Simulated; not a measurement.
input.yaml

```yaml
crystal:
  lattice:
    - [3.1668823378, 0.0, 0.0]
    - [0.0, 3.1668823378, 0.0]
    - [0.0, 0.0, 3.1668823378]
  atoms:
    - { symbol: La, position: [0.0, 0.0, 0.0] }
hamiltonian:
  xc: lda
  pseudopotentials:
    kind: paw_fr
    paw:
      La: "pseudopotentials/La.paw"
basis:
  ecutwfc: 420
  fft_grid_basis: typed
kpoints:
  mp_grid: { grid: [10, 10, 10], shift: [0, 0, 0] }
magnetization:
  noncollinear: true
  spin_orbit: true
scf:
  occupations: { method: fermi_dirac, width: 0.1 }
```

Output

```
Warning: the record states the generating functional pbe (its physics header spells it `PBE`), which answers neither for hamiltonian.xc's functional nor for the lda family's — results may be inconsistent (PPs are generated against a specific XC)
Engine: dft, aarch64-unknown-linux-gnu
Pseudopotentials: kind: paw_fr
Pseudopotential: La, paw_fr, valence charge 11, recommended cutoff 420 eV (normal) 
Functional definition: SPW92
  exchange = slater_x
  correlation = pw_c
non-collinear run that drives no moment, with spin-orbit: no starting moment large enough to seed its density (crystal.atoms[].spin), no starting occupations that ask for one, no magnetisation constraint and no magnetic field, so the semilocal B_xc is pinned to zero
Crystal: 1 atoms, lattice volume = 31.761 Å³
Basis set: ecut = 420 eV, 619 PW (Γ)
Bands: 20, of which v1, the nominal top of the filled ones, is band 11 counted from 1 (10 counted from 0)
Symmetry: 48 space group operations + 48 with time reversal
Magnetic group: BNS 221.93 (UNI 1595), of the structure as read, at distance tolerance 3.2e-5 Å
k-points: 56 of 1000
Projection manifold: j_resolved (fully-relativistic pseudo-atomic orbitals)
Non-local potential: La, projectors of the file, l = 0: 3, l = 1: 4, l = 2: 4, l = 3: 6
PAW form: soft (Blöchl's): semilocal exchange-correlation on the pseudo side does not see the compensation charge
PAW frozen core: La, regenerated for the run's functional, and the local potential with it (the file was generated under x = pbe(κ = 0.804, μ = 0.2195149727645171), c = pbe(β = 0.06672455060314922))
PAW one-centre angular grid: La, 590 points (default); XC on 64 Gauss nodes
Initial density: superposition of atomic densities (chi_scale 0.1, normalization cell)
Initial wavefunctions: pseudopotential atomic-orbital guess
Functional: x = slater, c = lda
SCF iter   1: F=—  HF=-6080.934868 eV  |F-HF|=—  |Δ(HF+E_count)|=         —  Δρ=2.47e-2  dr2=1.79e-1  dr2_m=0.00e0 (ungated)  ethr=3.10e-3  |M|=0.00e0 ∫|m|=0.00e0 μB  |m|>n=0.0e0 m-floor=0.0e0 τ_xc=0.0e0  β_m=0.30  ⟨swp⟩=4.1  Hψ=2947  notcnv=0
SCF iter   2: F=—  HF=-6080.898742 eV  |F-HF|=—  |Δ(HF+E_count)|=   3.61e-2  Δρ=1.75e-2  dr2=9.02e-2  dr2_m=0.00e0 (ungated)  ethr=1.62e-3  |M|=0.00e0 ∫|m|=0.00e0 μB  |m|>n=0.0e0 m-floor=0.0e0 τ_xc=0.0e0  β_m=0.64  ⟨swp⟩=2.6  Hψ=1031  notcnv=0
SCF iter   3: F=—  HF=-6080.858229 eV  |F-HF|=—  |Δ(HF+E_count)|=   4.05e-2  Δρ=1.64e-3  dr2=7.15e-4  dr2_m=0.00e0 (ungated)  ethr=8.20e-4  |M|=0.00e0 ∫|m|=0.00e0 μB  |m|>n=0.0e0 m-floor=0.0e0 τ_xc=0.0e0  β_m=0.82  ⟨swp⟩=4.1  Hψ=1353  notcnv=0
SCF iter   4: F=—  HF=-6080.858497 eV  |F-HF|=—  |Δ(HF+E_count)|=   2.68e-4  Δρ=1.13e-3  dr2=4.22e-4  dr2_m=0.00e0 (ungated)  ethr=6.50e-6  |M|=0.00e0 ∫|m|=0.00e0 μB  |m|>n=0.0e0 m-floor=0.0e0 τ_xc=0.0e0  β_m=0.70  ⟨swp⟩=2.4  Hψ=1158  notcnv=0
SCF iter   5: F=—  HF=-6080.858342 eV  |F-HF|=—  |Δ(HF+E_count)|=   1.55e-4  Δρ=2.48e-4  dr2=1.46e-5  dr2_m=0.00e0 (ungated)  ethr=3.83e-6  |M|=0.00e0 ∫|m|=0.00e0 μB  |m|>n=0.0e0 m-floor=0.0e0 τ_xc=0.0e0  β_m=0.77  ⟨swp⟩=2.9  Hψ=967  notcnv=0
SCF iter   6: F=—  HF=-6080.858337 eV  |F-HF|=—  |Δ(HF+E_count)|=   5.26e-6  Δρ=4.54e-5  dr2=5.10e-7  dr2_m=0.00e0 (ungated)  ethr=1.33e-7  |M|=0.00e0 ∫|m|=0.00e0 μB  |m|>n=0.0e0 m-floor=0.0e0 τ_xc=0.0e0  β_m=0.82  ⟨swp⟩=2.7  Hψ=921  notcnv=0
SCF iter   7: F=-6080.858337 eV  HF=-6080.858337 eV  |F-HF|=7.55e-9  |Δ(HF+E_count)|=   1.79e-7  Δρ=6.10e-6  dr2=9.89e-9  dr2_m=0.00e0 (ungated)  ethr=9.09e-10  |M|=0.00e0 ∫|m|=0.00e0 μB  |m|>n=0.0e0 m-floor=0.0e0 τ_xc=0.0e0  ⟨swp⟩=2.7  Hψ=1261  notcnv=0
SCF 1 converged in 7 iterations: F = -6080.858337 eV  dr2 = 9.89e-9
SCF converged after 7 iterations
Magnetization: |M| = 0.0000 μB,  M = (+0.0000, +0.0000, +0.0000) μB
Absolute magnetization: 0.0000 μB (∫|m|)
  site 0: m = (+0.0000, +0.0000, +0.0000) μB, |m| = 0.0000 μB  (R = 1.31 Å)
Free energy (F): -6080.858337 eV
Harris-Foulkes:  -6080.858337 eV  (|F-HF|=7.55e-9)
Internal energy: -6080.806325 eV  (E = F + TS)
E sigma→0 (E₀):  -6080.832331 eV
Entropy (-TS):   -0.052012 eV (-52.012 meV/atom)
Fermi energy:    12.764018 eV
--- Per-component energies (eV) ---
  E_band       = -26.295972
  E_kinetic    = 197.373729
  E_local      = -310.561671  (includes V_loc(G=0)·N_el)
  E_nonlocal   = 99.358014
  E_hartree    = 101.970620
  E_xc         = -139.721113
  E_vxc        = -149.251587  (∫ρ·V_xc dr)
  E_paw        = -5249.036963  (= ΣΔE_a)
  E_vpaw       = -67.157329  (= ΣTr[D̂ρ^β])
  E_aug_tail   = -0.000000  (compensation charges beyond the density's cutoff)
  E_ewald      = -780.512960
  E_core_change = 0.324020  (= ΣΔE_core)
  E_smearing   = -0.052012  (= −TS)
  E_closure    = 0.000000  (closes the sum)
  Σ components = -6080.858337   (vs F -6080.858337, Δ=0.00e0)
```

Time and hardware: the run behind this took 3.2 s of wall time on 2 threads of Arm Neoverse V1. The host was shared with other jobs. The program was a development build.
